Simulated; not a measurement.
Computed with DFT PBE, scalar-relativistic, plane waves, PAW. All cells share a 420 eV cutoff and Γ-centred k meshes spaced about 0.3 Å⁻¹ or finer (0.25 for metals, 2π included). No spin polarisation.

This relaxed LiLaCdAs₂ cell comes from a structure search over trial cells.

```cif
data_structure
_symmetry_space_group_name_H-M 'P3m1'
_symmetry_Int_Tables_number 156
_cell_length_a 4.4312
_cell_length_b 4.4312
_cell_length_c 7.1477
_cell_angle_alpha 90.000
_cell_angle_beta 90.000
_cell_angle_gamma 120.000
_cell_volume 121.54
loop_
_atom_site_label
_atom_site_type_symbol
_atom_site_symmetry_multiplicity
_atom_site_Wyckoff_symbol
_atom_site_fract_x
_atom_site_fract_y
_atom_site_fract_z
_atom_site_occupancy
Li1 Li 1 a 0.00000 0.00000 0.36772 1
La1 La 1 b 0.33333 0.66667 0.01005 1
Cd1 Cd 1 c 0.66667 0.33333 0.61828 1
As1 As 1 c 0.66667 0.33333 0.24243 1
As2 As 1 a 0.00000 0.00000 0.76152 1
```

Problem. Does it survive phonon and random-displacement tests?

Solution. As far as tested, yes. The phonons on a 2×2×1 q mesh of the computed 5-atom cell show no imaginary mode. After random moves of the atoms it relaxes back. The optical modes at Γ run from 71 to 291 cm⁻¹ without the long-range field that lifts LO modes in polar insulators, and the highest mode on the mesh lies at 300 cm⁻¹. Li is surrounded by 4 As at 2.71–2.81 Å, 3 Cd at 3.12 Å and 3 La at 3.62 Å; around La lie 6 As at 3.05–3.11 Å, 3 Li at 3.62 Å and 3 Cd at 3.79 Å; Cd is surrounded by 4 As at 2.69–2.76 Å, 3 Li at 3.12 Å and 3 La at 3.79 Å; As on its first site has 1 Cd at 2.69 Å, 3 Li at 2.71 Å and 3 La at 3.05 Å; 1 more site not described.

Wall time of the runs, where recorded: PBE cell relaxation (5 atoms), 41 s on one thread; PBE phonon run, 7.3 min on 3 threads. They ran on Intel Xeon at 2.7 GHz. Launch command of the longer: `dft run input.yaml --threads 3 --pin off --max-ram 7680MiB --backend cpu --events-out ev --progress --plain --runs-dir out`. The times give a sense of scale, and aren't a controlled comparison. The hosts were shared, and the program was a development build.
